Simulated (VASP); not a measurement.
# BAs: MP2 energy, by NBANDSHIGH

BAs, F-43m (no. 216), 2 atoms in the cell. HF, MP2; PAW potentials As_GW, B_GW (PBE set).

| NBANDSHIGH | MP2 correlation energy (eV) | Exchange part of the second-order energy (eV) | Total energy in Hartree-Fock (eV) | Total energy in MP2 (eV) | Time (s) |
|---|---|---|---|---|---|
| 8 | -1.289 | 0.987 | 1.095 | -0.194 | 8.9 |
| 16 | -3.195 | 2.211 | 1.095 | -2.100 | 8.8 |
| 28 | -4.001 | 2.752 | 1.095 | -2.906 | 8.9 |
| 44 | -4.507 | 3.083 | 1.095 | -3.411 | 9.0 |
| 64 | -4.831 | 3.304 | 1.095 | -3.736 | 8.9 |
| 100 | -5.070 | 3.433 | 1.095 | -3.974 | 8.7 |

Limits: the cutoff lies under the usual one of these potentials, so the numbers hold a basis-set error; the plane-wave cutoff lies under the usual one for these potentials, so absolute numbers hold a basis-set error; the primitive cell is sampled at Gamma alone, so every total energy is off by electronvolts; only differences at like settings carry meaning.

## Input of the first row

INCAR.step1:
```
SYSTEM = BAs
ALGO = Normal
EDIFF = 1E-6
ENCUT = 300
GGA = PE
ISMEAR = 0
ISYM = -1
LASPH = .TRUE.
LCHARG = .FALSE.
LREAL = .FALSE.
LWAVE = .TRUE.
PREC = Accurate
SIGMA = 0.001
```

INCAR.step2, as INCAR.step1 but for:
```
- ALGO = Normal
- EDIFF = 1E-6
+ AEXX = 1.0
+ AGGAC = 0.0
+ ALDAC = 0.0
+ ALGO = All
+ EDIFF = 1E-7
+ HFRCUT = -1
+ LHFCALC = .TRUE.
+ PRECFOCK = Fast
```

INCAR.step3, as INCAR.step2 but for:
```
- ALGO = All
- EDIFF = 1E-7
+ ALGO = Exact
+ EDIFF = 1E-8
+ NBANDS = 331
+ NELM = 1
```

INCAR.step4, as INCAR.step3 but for:
```
- ALGO = Exact
- EDIFF = 1E-8
- NBANDS = 331
- NELM = 1
+ ALGO = MP2NO
+ LAPPROX = .TRUE.
+ NBANDS = 336
```

INCAR.step5, as INCAR.step4 but for:
```
- ALGO = MP2NO
- LAPPROX = .TRUE.
- NBANDS = 336
+ ALGO = Subrot
+ NBANDS = 8
+ NBANDSHIGH = 8
+ NELM = 1
```

INCAR.step6, as INCAR.step5 but for:
```
- ALGO = Subrot
- HFRCUT = -1
- LWAVE = .TRUE.
- NELM = 1
+ ALGO = MP2
+ LMAXFOCKAE = 4
+ LWAVE = .FALSE.
```

KPOINTS:
```
k-points
0
Gamma
  1 1 1
```

POSCAR:
```
BAs
1.0
    0.0000000000      2.3885000000      2.3885000000
    2.3885000000      0.0000000000      2.3885000000
    2.3885000000      2.3885000000      0.0000000000
As B
1 1
Direct
    0.7500000000      0.7500000000      0.7500000000
    0.0000000000      0.0000000000      0.0000000000
```

Commands (each step's output is kept before the next begins):
```
cat potpaw_PBE.64/As_GW/POTCAR potpaw_PBE.64/B_GW/POTCAR > POTCAR
cp INCAR.step1 INCAR
mpirun -np 8 vasp_std > vasp.out
cp INCAR.step2 INCAR
mpirun -np 8 vasp_std > vasp.out
cp INCAR.step3 INCAR
mpirun -np 8 vasp_std > vasp.out
cp INCAR.step4 INCAR
mpirun -np 8 vasp_std > vasp.out
cp WAVECAR.FNO WAVECAR
cp INCAR.step5 INCAR
mpirun -np 8 vasp_std > vasp.out
cp INCAR.step6 INCAR
mpirun -np 8 vasp_std > vasp.out
```

Changes of the last row against the first:
```
(steps 5 and 6)
- NBANDS = 8
- NBANDSHIGH = 8
+ NBANDS = 100
+ NBANDSHIGH = 100
```

VASP 6.6.1 took 8.9 s on 8 cores (Intel Xeon Platinum 8259CL @ 2.50GHz (Skylake/Cascade Lake)), a shared host.
